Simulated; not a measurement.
# Two self-consistent states of BaY2NiO5

An SCF can end in more than one state. Here BaY2NiO5, a slab in vacuum, is run from each state found earlier: which lies lowest, and what else changes?

Computed, not measured: unnamed code, DFT, r2SCAN, dipole correction along c, plane waves, PAW.

## (1) The cell

Cell: a = 3.850 Å, b = 5.874 Å, c = 21.720 Å, α = 90.00°, β = 90.00°, γ = 90.65°. First neighbours, in Å of the first eight atoms: Y1: 5 O at 2.30 to 2.50; Y2: 5 O at 2.43 to 2.56; Ba3: 10 O at 2.86 to 3.08; Ni4: 6 O at 1.90 to 2.38; O5: 1 Ni at 2.20, 2 Y at 2.44 to 2.45, 2 Ba at 2.86 to 3.05; O6: 1 Ni at 2.33, 2 Y at 2.50 to 2.56, 2 Ba at 2.98 to 3.02; O7: 1 Ni at 2.38, 2 Y at 2.50, 2 Ba at 3.03 to 3.05; O8: 1 Ni at 2.07, 2 Y at 2.42 to 2.43, 2 Ba at 2.96 to 3.08.

The coordinates stand in the input below.

The states: A, no atom with a moment over 0.3 μB (no spin polarisation); B, Ni4 up (collinear spin). Each run reads its own saved solution as saved_state.

## (2) Run from state A

input.yaml

```yaml
crystal:
  lattice:
    - [3.849912, 0.0, 0.0]
    - [-0.066145, -5.873489, 0.0]
    - [0.0, 0.0, 21.72011603]
  atoms:
    - { symbol: "Y", position: [0.2612, 0.240172, 0.39134229] }
    - { symbol: "Y", position: [0.247345, 0.227121, 0.60865771] }
    - { symbol: Ba, position: [0.274168, 0.745632, 0.49948109] }
    - { symbol: Ni, position: [0.754716, 0.225504, 0.49608549] }
    - { symbol: O, position: [0.741817, 0.998136, 0.5768169] }
    - { symbol: O, position: [0.761373, 0.483012, 0.57786297] }
    - { symbol: O, position: [0.76525, 0.497218, 0.41453239] }
    - { symbol: O, position: [0.755878, 0.012006, 0.42018926] }
    - { symbol: O, position: [0.261553, 0.242577, 0.49704163] }
kpoints:
  mp_grid: { grid: [5, 3, 1], shift: [0.5, 0.5, 0.0] }
magnetization:
  spin_polarized: false
scf:
  occupations: { method: methfessel_paxton, width: 0.1118 }
  lower_state_search: "off"
  max_iter: 200
hamiltonian:
  pseudopotentials: { kind: paw }
  xc: r2scan
efield:
  axis: 3
  dipole_correction: true
basis:
  ecutwfc: 500
  fft_grid_basis: typed
output:
  forces: true
  stress: true
  eigenvalues: true
  bader: true
  populations: true
  elf: true
  write_potential: true
  volumetric_format: npy
  dos:
    e_range: [-12, 8]
    de: 0.05
    projected: { site_lists: { Ba: [Ba], Ni: [Ni], O: [O], "Y": ["Y"] } }
    method: { smearing: { sigma: 0.1, scheme: gaussian } }
  write_potential_components: true
checkpoint:
  read: saved_state
```

The log of the run, shortened:

```text
Warning: RAYON_NUM_THREADS=2 ignored (pool sized by the plan → 2); use --threads N
[...]
Pseudopotentials: kind: paw
Pseudopotential: Y, paw, valence charge 11, recommended cutoff 500 eV (meta_gga), Y.paw
Pseudopotential: Ba, paw, valence charge 10, recommended cutoff 500 eV (meta_gga), Ba.paw
Pseudopotential: Ni, paw, valence charge 18, recommended cutoff 500 eV (meta_gga), Ni.paw
Pseudopotential: O, paw, valence charge 6, recommended cutoff 500 eV (meta_gga), O.paw
Functional definition: r2SCAN
[...]
Crystal: 9 atoms, lattice volume = 491.144 Å³
Basis set: ecut = 500 eV, 12417 PW (Γ), exchange–correlation on 120×180×640 points (64 copies of the dense FFT grid, shifted against one another)
Bands: 49, of which v1, the nominal top of the filled ones, is band 40 counted from 1 (39 counted from 0)
Symmetry: 1 space group operations
Space group: P1 (ITA 1), of the structure as read, at distance tolerance 7.9e-5 Å
k-points: 8 of 15 (time reversal used)
[...]
SCF iter   1: F=—  HF=-22378.206806 eV  |F-HF|=—  |Δ(HF+E_count)|=         —  Δρ=3.74e-3  dr2=1.30e-1  dr2_τ=8.11e-3  ethr=1.48e-4  p=-0.070 e·Å  D=-2.57e-2 V/Å  ΔV_dip=0.56 eV  dr2_dipole=4.02e-3  V_vac-E_F(+/−)=2.13/1.58 eV  ⟨swp⟩=1.6  Hψ=2056  notcnv=0
[...]
SCF iter  13: F=-22378.230078 eV  HF=-22378.230078 eV  |F-HF|=1.30e-8  |Δ(HF+E_count)|=   1.57e-7  S|Δr|=    0.00e0  Δρ=1.81e-6  dr2=5.16e-8  dr2_τ=1.40e-9  ethr=1.25e-10  p=-0.068 e·Å  D=-2.51e-2 V/Å  ΔV_dip=0.54 eV  dr2_dipole=4.22e-8  V_vac-E_F(+/−)=2.30/1.76 eV  ⟨swp⟩=16.8  Hψ=3247  notcnv=0
[...]
WARN: efield: at this solve's end the planar-averaged density reaches 1.23e-5 e/Å³ inside the ramp window [0.9040, 0.0960] (bound 1e-5 e/Å³); the window's nearer edge stands 6.41 Å from this solve's nearest atom along the axis. Its work functions, free energy, forces, stress, dipole, [...]
WARN: The output density's exchange-correlation potential varies sharply where the density is thin. Do not read a vacuum level from v_tot or v_xc, or from such a field of the output density. On a cell that repeats whose density bears no net charge and no dipole along the vacuum's axis use [...]
Dipole field:    D = -0.024881 V/Å  (p = -0.067532 e·Å, saw-weighted, corrected)
Work function:   Φ+ = 2.3025 eV   Φ− = 1.7622 eV
Levels:          The Fermi level and band energies are counted from a zero that moves with the ramp; work functions are not
Vacuum region:   at the solve's end the planar-averaged density reaches 1.23e-5 e/Å³ inside the ramp window [0.9040, 0.0960] (bound 1e-5 e/Å³)
[...]
--- Forces (eV/Å), atoms counted from 1 ---
  atom   1  Y     -0.03088507    -0.66847117     3.28102512
  atom   2  Y     -0.06386719    -0.60319923    -3.94973191
  atom   3  Ba     0.00903912     0.60143671    -0.03689595
  atom   4  Ni     0.41502981    -0.71654163     0.41449851
  atom   5  O      0.08278768    -1.52999069     0.49135831
  atom   6  O      0.09006613     2.00747383     0.31763261
  atom   7  O     -0.02668074     1.99625688    -0.25001565
  atom   8  O     -0.04715836    -1.33139845    -0.28427957
[...]
--- Stress (GPa, compression-positive) ---
       -8.527960       0.023909       0.109610
        0.023909      -2.552192      -0.118487
        0.109610      -0.118487      -4.823893
  P = ⅓ Tr σ = -5.3013 GPa (-53.013 kbar)
--- Band table (eV; the first three rows and the last of 8) ---
[...]
--- Löwdin populations: 9 sites ---
  site symbol       q [e]
     0      Y      9.8007
     1      Y      9.7993
     2     Ba      8.2058
     3     Ni     16.9765
     4      O      6.9296
     5      O      6.9412
     6      O      6.9352
     7      O      6.9145
     8      O      6.8306
  spilling = 0.008333 (of n_electrons = 80.000000)
--- Bader charges: 9 sites ---
  site symbol  charge [e]  shift [e]
     0      Y      2.0939     0.0001
     1      Y      2.0360     0.0001
     2     Ba      1.5976     0.0000
     3     Ni      1.0624     0.0043
     4      O     -1.3914     0.0001
     5      O     -1.3820     0.0004
     6      O     -1.3825     0.0005
     7      O     -1.3654     0.0008
     8      O     -1.2687     0.0042
  estimated error of the sums over rays = 3.2e-4 e
```

Wall time 2.5 min (2 threads of an x86-64 CPU, shared host); peak memory 1.6 GiB.

## (3) What state A looks like

States per cell by energy window, from dos.tsv and pdos.tsv (Gaussian smearing of 0.1 eV; eV from the Fermi level):

```csv
from,to,total,Ni d,O p,Y s,Y d
-8.0,-7.0,0.40,0.07,0.26,0.00,0.02
-7.0,-6.0,0.81,0.10,0.57,0.00,0.04
-6.0,-5.0,3.70,0.37,2.81,0.07,0.28
-5.0,-4.0,3.94,0.65,2.67,0.04,0.31
-4.0,-3.0,11.09,1.10,8.38,0.20,0.99
-3.0,-2.0,8.04,0.34,6.92,0.08,0.36
-2.0,-1.0,7.76,4.46,2.96,0.06,0.14
-1.0,0.0,2.14,1.30,0.48,0.14,0.12
0.0,1.0,4.44,1.15,0.87,0.96,0.69
1.0,2.0,4.60,0.26,0.48,0.36,2.54
```

The bands computed are complete only to about 2.7 eV above the Fermi level.

By element, from the tables in the log (a charge is positive for electrons lost): Löwdin charges also hold the electrons that the projection spills.

```csv
element,atoms,Bader charge (e),Bader volume (Å³),Löwdin charge (e)
Y,2,+2.04 to +2.09,20.1 to 23.6,+1.20
Ba,1,+1.60,24.9,+1.79
Ni,1,+1.06,9.4,+1.02
O,5,-1.39 to -1.27,11.6 to 22.8,-0.94 to -0.83
```

The Löwdin projection spills 0.8 % of the electrons and depends on the orbitals chosen; where it disagrees with Bader's partition, neither is an observable.

## (4) Run from state B

input.yaml: that of step 2 with these lines changed.

```diff
@@ -18,3 +18,3 @@
 magnetization:
-  spin_polarized: false
+  spin_polarized: true
 scf:
```

The log of the run, shortened:

```text
Warning: RAYON_NUM_THREADS=2 ignored (pool sized by the plan → 2); use --threads N
band count auto-derived: 51 (N_el = 80.0; filled up to band 40; 49 by the electrons, moments and atoms)
[...]
[... 6 set-up lines as earlier in the session ...]
[...]
Crystal: 9 atoms, lattice volume = 491.144 Å³
Basis set: ecut = 500 eV, 12417 PW (Γ), exchange–correlation on 120×180×640 points (64 copies of the dense FFT grid, shifted against one another)
Bands: 51, of which v1, the nominal top of the filled ones, is band 40 counted from 1 (39 counted from 0)
[... 2 set-up lines as earlier in the session ...]
k-points: 8 of 15 (time reversal used)
[...]
WARN: efield: at this solve's end the planar-averaged density reaches 1.20e-5 e/Å³ inside the ramp window [0.9040, 0.0960] (bound 1e-5 e/Å³); the window's nearer edge stands 6.41 Å from this solve's nearest atom along the axis. Its work functions, free energy, forces, stress, dipole, [...]
WARN: The output density's exchange-correlation potential varies sharply where the density is thin. Do not read a vacuum level from v_tot or v_xc, or from such a field of the output density. On a cell that repeats whose density bears no net charge and no dipole along the vacuum's axis use [...]
  atom   7  O     -0.02718594     2.04546502    -0.35239325
  atom   8  O     -0.04470287    -1.20609456    -0.58464227
[...]
--- Stress (GPa, compression-positive) ---
       -8.027141       0.024113       0.114553
        0.024118      -2.165094      -0.282853
        0.114561      -0.282880      -4.687861
  P = ⅓ Tr σ = -4.9600 GPa (-49.600 kbar)
--- Band table (eV; the first three rows and the last of 16) ---
[...]
--- Löwdin populations: 9 sites ---
  site symbol       q [e]    m [muB]
     0      Y      9.7907    -0.0247
     1      Y      9.7874    -0.1181
     2     Ba      8.2087    -0.0032
     3     Ni     16.8116     1.4347
     4      O      6.9572     0.0895
     5      O      6.9664     0.0661
     6      O      6.9606     0.1034
     7      O      6.9485     0.0735
     8      O      6.8910     0.0632
  spilling = 0.008473 (of n_electrons = 80.000000)
--- Bader charges: 9 sites ---
  site symbol  charge [e]  shift [e]    m [muB]
     0      Y      2.1155     0.0001    -0.0181
     1      Y      2.0467     0.0001    -0.1214
     2     Ba      1.5956     0.0000    -0.0067
     3     Ni      1.1835     0.0043     1.4863
     4      O     -1.4121     0.0000     0.0634
     5      O     -1.4097     0.0003     0.0437
     6      O     -1.4138     0.0005     0.0907
     7      O     -1.3923     0.0008     0.0617
     8      O     -1.3133     0.0040     0.0390
  estimated error of the sums over rays = 3.2e-4 e
```

It took 4.7 min on 2 threads of an x86-64 CPU, shared host; peak memory 1.7 GiB.

## (5) State B: levels and charges

States per cell by energy window, from dos.tsv and pdos.tsv (Gaussian smearing of 0.1 eV; eV from the Fermi level):

```csv
from,to,total,up,down,Ni d,O p,Y s,Y d
-8.0,-7.0,0.20,0.20,0.00,0.07,0.11,0.00,0.01
-7.0,-6.0,0.98,0.40,0.58,0.17,0.65,0.00,0.05
-6.0,-5.0,2.55,1.39,1.16,0.41,1.81,0.05,0.17
-5.0,-4.0,4.56,3.14,1.42,1.42,2.53,0.03,0.30
-4.0,-3.0,7.96,3.50,4.45,1.17,5.51,0.17,0.75
-3.0,-2.0,10.47,5.53,4.97,1.24,8.02,0.14,0.67
-2.0,-1.0,9.04,4.52,4.53,3.15,5.34,0.08,0.24
-1.0,0.0,2.17,1.14,1.03,0.65,1.30,0.08,0.07
0.0,1.0,1.92,0.86,1.06,0.08,0.24,0.71,0.37
1.0,2.0,3.55,1.21,2.34,0.93,0.36,0.50,1.07
2.0,3.0,9.90,4.67,5.24,0.52,0.77,0.44,5.67
```

Gathered by element (positive charge: electrons given up): Löwdin charges also hold the electrons that the projection spills.

```csv
element,atoms,Bader charge (e),Bader volume (Å³),Löwdin charge (e),"Bader moment, size (μB)"
Y,2,+2.05 to +2.12,19.1 to 23.0,+1.21,0.02 to 0.12
Ba,1,+1.60,24.9,+1.79,0.01
Ni,1,+1.18,9.2,+1.19,1.49
O,5,-1.41 to -1.31,11.6 to 22.9,-0.97 to -0.89,0.04 to 0.09
```

Löwdin charges rest on a small set of atomic orbitals that misses 0.8 % of the electrons, so they need not add up to the cell's charge and can differ from Bader's even in sign.

The main site moments: Ni4 up.

## (6) The states side by side

```csv
state,free energy (meV/atom),largest site moment (μB),size of the net moment (μB/cell),gap (eV),pressure (GPa),largest force (eV/Å),SCF cycles
A,94.3,–,–,metal,-5.3,4.00,13
B,0.0,1.43,1.64,metal,-5.0,4.07,22
```

What this shows: State B wins by 94.3 meV per atom over A. The atoms are far from rest (forces to 4.1 eV/Å), so order and character hold for this geometry alone. Not all runs allow spin: where it is off, the gap in energy is mostly the cost of forbidding moments, not two ends of one search.

Caveats: a 3d oxide or halide that comes out metallic without a U or exact exchange, which may be an insulator in nature; the exchange-correlation potential is rough where the density is thin; the k mesh is coarse for a cell without a gap; stress is the mean over slab and vacuum.
